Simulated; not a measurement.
Theory: DFT PBE, scalar-relativistic, plane waves, PAW. Settings: cutoff 420 eV, Γ-centred meshes spaced at most about 0.3 Å⁻¹, and about 0.25 Å⁻¹ or finer for metals (2π included), Gaussian smearing. No spin polarisation.

Formation energies are uncorrected and refer to the elements' standard structures at the same level (F₂ as a molecule).

All energies are static (0 K, no zero-point motion). Only the structures computed here compete, so a lower one can exist. No dispersion correction is applied, so the spacing and binding between layers, chains or molecules are poorly described. An odd number of electrons in the primitive cell allows no gap without spin; a larger cell or a magnetic state could open one. The cell is a metal run without spin; a magnetic state may lie lower.

A search for Ge2F3 gave 7 distinct relaxed structures. Coordination counts F atoms around Ge (those within 1.25 times the shortest such distance or 1.15 times the sum of covalent radii, 1.27 where that leaves under three; the shortest distance is added where it exceeds 1.18 times the sum of covalent radii). Cells relaxed within their symmetry can be saddle points.

Question: Which structure of Ge2F3 came out lowest?

Answer: The one with space group P4mm (No. 99), reached from: Cu3Te2 type (P4mm). It has a = 3.544 Å, c = 7.660 Å, 19.2 Å³/atom, no gap on the mesh. Ge on its first site has 1 F at 1.82 Å; Ge on its second site is surrounded by 4 F at 2.03 Å; around F on a site of symmetry 2mm lie 2 Ge at 2.03 Å and 4 F at 2.51 Å; F on a site of symmetry 4mm has 1 Ge at 1.82 Å. Its energy over the elements is −1.56 eV/atom. Whether it is stable depends on the other phases of the system, which aren't compared here. An observed structure of this formula, if there is one, may be missing.

```
Ge F
1.0
     3.54378    0.00000    0.00000
     0.00000    3.54378    0.00000
     0.00000    0.00000    7.65997
Ge F
2 3
Direct
  0.00000 0.00000 0.65716
  0.50000 0.50000 0.15158
  0.50000 0.00000 0.02111
  0.00000 0.50000 0.02111
  0.00000 0.00000 0.41903
```

Question: How much higher is the Cmmm structure with 15.4 Å³/atom and coordination Ge 4 from 2.3 Å (reached from: random cell)?

Answer: 0.36 eV/atom. It has no gap on its mesh.

Question: How much higher is the Fmmm structure with 22.1 Å³/atom and coordination Ge 3 from 2.1 Å (reached from: random cell)?

Answer: 40 meV/atom. It has no gap on its mesh.

Some types were kept out of the candidates beforehand, so the set may lack a known form.
